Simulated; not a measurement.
## Migration: Na started in the widest void in zincblende ZnO, 65 atoms, charge +1

All numbers below come from DFT, PBEsol, PAW, plane waves.

Command:

```sh
dft run in.yaml --threads 8 --pin off --max-ram 118750MiB --runs-dir r --events-out ev --progress --plain --backend cuda --devices 0, --max-vram 170GiB
```

The input less its lattice and atoms:

```yaml
crystal:
  symmetry: { detect: false }
kpoints:
  mp_grid: { grid: [1, 1, 1], shift: [0.25, 0.25, 0.25] }
hamiltonian:
  xc: pbesol
total_charge: 1
scf:
  occupations: { method: fermi_dirac, width: 0.01 }
neb:
  images: 5
  f_tol: 0.06
  max_iterations: 90
  relax_end_points: true
```

First end, relaxed:

```xyz
65
Lattice="9.0973 0.0000 0.0000 0.0000 9.0973 0.0000 0.0000 0.0000 9.0973" Properties=species:S:1:pos:R:3 pbc="T T T"
Zn    9.0935    9.0952    0.0131
Zn    9.0943    9.0963    4.5312
Zn    9.0941    4.5466    0.0418
Zn    9.0945    4.5462    4.5033
Zn    4.5444    9.0958    0.0415
Zn    4.5443    9.0960    4.5031
Zn    4.5448    4.5446    0.2020
Zn    4.5487    4.5512    4.3469
Zn    2.2567    2.2592    0.0095
Zn    2.2529    2.2548    4.5289
Zn    2.2506    6.8422    0.0191
Zn    2.2569    6.8326    4.5334
Zn    6.8408    2.2517    0.0196
Zn    6.8303    2.2591    4.5334
Zn    6.8317    6.8340    0.0110
Zn    6.8411    6.8428    4.5259
Zn    2.2550    9.0961    2.2730
Zn    2.2271    9.0959    6.8205
Zn    2.2273    4.5464    2.2728
Zn    2.0722    4.5498    6.8242
Zn    6.8341    9.0955    2.2722
Zn    6.8629    9.0959    6.8207
Zn    6.8631    4.5464    2.2727
Zn    7.0246    4.5461    6.8202
Zn    9.0942    2.2569    2.2734
Zn    9.0943    2.2289    6.8204
Zn    9.0936    6.8361    2.2722
Zn    9.0941    6.8648    6.8209
Zn    4.5442    2.2289    2.2732
Zn    4.5478    2.0729    6.8247
Zn    4.5445    6.8648    2.2724
Zn    4.5448    7.0252    6.8191
O     1.1280    1.1304    1.1374
O     1.1249    1.1270    5.6725
O     1.1248    5.6924    1.1420
O     1.0945    5.7089    5.6558
O     5.6898    1.1269    1.1420
O     5.7067    1.0967    5.6556
O     5.7084    5.7107    1.1718
O     5.7136    5.7157    5.6500
O     3.3776    3.3799    1.1704
O     3.3765    3.3788    5.6530
O     3.3968    7.9656    1.1424
O     3.3776    7.9934    5.6543
O     7.9634    3.3991    1.1424
O     7.9911    3.3797    5.6540
O     7.9585    7.9608    1.1379
O     7.9634    7.9655    5.6736
O     3.3959    1.1269    3.4013
O     3.3786    1.0969    7.9836
O     3.3787    5.7094    3.3711
O     3.3740    5.7152    7.9896
O     7.9579    1.1303    3.4048
O     7.9630    1.1268    7.9665
O     7.9630    5.6921    3.4012
O     7.9923    5.7112    7.9855
O     1.1249    3.3983    3.4012
O     1.0943    3.3815    7.9832
O     1.1280    7.9604    3.4047
O     1.1249    7.9650    7.9668
O     5.7068    3.3812    3.3710
O     5.7135    3.3758    7.9899
O     5.6900    7.9649    3.4012
O     5.7084    7.9947    7.9851
Na    4.5485    4.5491    6.8232
```

The last end differs by the jump below and was relaxed too.

Atom 65 (Na) jumps. The converged band:

| image | path length (Å) | energy (eV) | x of the mover (Å) | y (Å) | z (Å) |
| --- | --- | --- | --- | --- | --- |
| 0 | 0.00 | 0.000 | 4.548 | 4.549 | 6.823 |
| 1 | 0.62 | 0.145 | 4.539 | 4.589 | 7.015 |
| 2 | 1.24 | 0.281 | 4.572 | 4.733 | 7.300 |
| 3 | 1.88 | 0.459 | 4.783 | 5.057 | 7.694 |
| 4 | 2.58 | 0.294 | 5.137 | 5.457 | 7.988 |
| 5 | 3.27 | 0.203 | 5.465 | 5.637 | 7.994 |
| 6 | 3.96 | 0.069 | 5.681 | 5.683 | 7.957 |

Highest image (3):

```
Zn O Na
1.0
     9.09731    0.00000    0.00000
     0.00000    9.09731    0.00000
     0.00000    0.00000    9.09731
Zn O Na
32 32 1
Direct
  0.99832 0.99952 0.00414
  0.00026 0.00088 0.49832
  0.00222 0.50129 0.00160
  0.00044 0.49866 0.49116
  0.49881 0.00036 0.00192
  0.50293 0.00219 0.49023
  0.55678 0.42386 0.06849
  0.50094 0.50438 0.50325
  0.24769 0.24772 0.99544
  0.25217 0.25663 0.50673
  0.24400 0.75795 0.00007
  0.24419 0.74976 0.49308
  0.76861 0.23515 0.00569
  0.74965 0.24648 0.49587
  0.75056 0.74980 0.99553
  0.74732 0.75051 0.50398
  0.24751 0.00005 0.24951
  0.24231 0.00298 0.74865
  0.25182 0.50168 0.24819
  0.23629 0.50867 0.74498
  0.75016 0.99644 0.25106
  0.75146 0.99953 0.74767
  0.75931 0.50090 0.25757
  0.77309 0.49567 0.74158
  0.00484 0.24869 0.25301
  0.00202 0.24885 0.74885
  0.99789 0.75077 0.24781
  0.00221 0.75441 0.74751
  0.49896 0.23667 0.26581
  0.50271 0.24297 0.75021
  0.49951 0.74530 0.24475
  0.48609 0.78991 0.73197
  0.12441 0.12574 0.12363
  0.12299 0.12869 0.62103
  0.12582 0.62616 0.12547
  0.11450 0.62817 0.61404
  0.62449 0.12648 0.12702
  0.62521 0.12298 0.62123
  0.62613 0.61654 0.11885
  0.62403 0.62753 0.63530
  0.37178 0.36276 0.13151
  0.37912 0.38068 0.63484
  0.37522 0.87569 0.12644
  0.36041 0.89263 0.60427
  0.87778 0.37520 0.12786
  0.87922 0.36891 0.61578
  0.87009 0.87280 0.12268
  0.87413 0.87659 0.62238
  0.36675 0.12487 0.37908
  0.37481 0.12263 0.87353
  0.37662 0.62422 0.37456
  0.33726 0.67013 0.83664
  0.87432 0.12401 0.37132
  0.87913 0.12054 0.87038
  0.87320 0.62953 0.37644
  0.87745 0.62484 0.87372
  0.12950 0.37526 0.37343
  0.12393 0.37634 0.87369
  0.12017 0.87645 0.36980
  0.11675 0.88313 0.87369
  0.62327 0.37725 0.37447
  0.64106 0.36006 0.87858
  0.62384 0.86998 0.37140
  0.62258 0.87565 0.87299
  0.52577 0.55583 0.84573
```

Problem. What are the barriers forward and back?

Solution. 0.459 eV forward and 0.390 eV back, at the single k point (¼, ¼, ¼) without its symmetry partners and without charge corrections. The two differ because the ends are different sites or relaxed into different distortions; from the lower end the barrier is the larger one. The one k point singles out an axis, so the ends can be distorted along it and jumps that symmetry makes equal can differ. The highest image climbed; that it is a first-order saddle isn't proved.

Time: 38 s of wall time on one NVIDIA GB200 with 8 processor threads, on a host shared with other runs; peak host memory 2.4 GiB.
